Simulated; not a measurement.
Below is a relaxed structure of Al2GaN3. The cell was found from a structure generator's guess, not taken from experiment.

Level of theory: DFT PBE, scalar-relativistic, plane waves, PAW. Cutoff 420 eV, Γ-centred mesh, Gaussian smearing, no spin polarisation.

```cif
data_structure
_symmetry_space_group_name_H-M 'P 1'
_symmetry_Int_Tables_number 1
_cell_length_a 2.9254
_cell_length_b 2.9254
_cell_length_c 7.1730
_cell_angle_alpha 90.000
_cell_angle_beta 90.000
_cell_angle_gamma 120.000
_cell_volume 53.16
loop_
_atom_site_label
_atom_site_type_symbol
_atom_site_fract_x
_atom_site_fract_y
_atom_site_fract_z
_atom_site_occupancy
Al1 Al 0.33333 0.66667 0.66346 1
Al2 Al 0.66667 0.33333 0.33654 1
Ga1 Ga 0.00000 0.00000 0.00000 1
N1 N 0.66667 0.33333 0.82399 1
N2 N 0.00000 0.00000 0.50000 1
N3 N 0.33333 0.66667 0.17601 1
```

Energies over the elements count from the elements' standard structures at the same level (N₂ as a molecule), with no fitted energy shifts.

Question: Find its symmetry and describe it.

Answer: P-3m1 (No. 164), with Al and Ga ordered on rock salt sites. Conventional cell: a = 2.925 Å, c = 7.173 Å. Around Al lie 6 N at 2.04–2.06 Å; around Ga lie 6 N at 2.11 Å; N on a site of symmetry 3m is surrounded by 3 Al at 2.04 Å and 3 Ga at 2.11 Å; N on a site of symmetry -3m has 6 Al at 2.06 Å.

Question: What is its formation energy per atom?

Answer: −0.766 eV/atom. A negative formation energy is needed for stability but isn't enough: competing phases decide.

Question: Is it a metal?

Answer: No, the gap on the 12×12×4 mesh is 2.71 eV.

The last run used a 12×12×4 mesh (in the run's order of axes) for its 6-atom cell and Gaussian smearing of 0.02 eV. Kohn–Sham gaps at this level usually fall short of measured ones. Symmetry constrained the relaxation, so the result can be a saddle point.

Wall-clock times with 6 atoms in the input, where recorded: PBE single point (2 runs), 0.93 to 3.5 s each; PBE cell relaxation (3 runs), 2.4 to 9.9 s each. They ran on one thread of Intel Xeon 6975P-C (Granite Rapids). Launch command: `dft run input.yaml --threads 1 --pin off --max-ram 2560MiB --backend cpu --events-out ev --progress --plain --runs-dir out`. Each time covers all that its run computed. The hosts were shared with other jobs. The program was a development build.
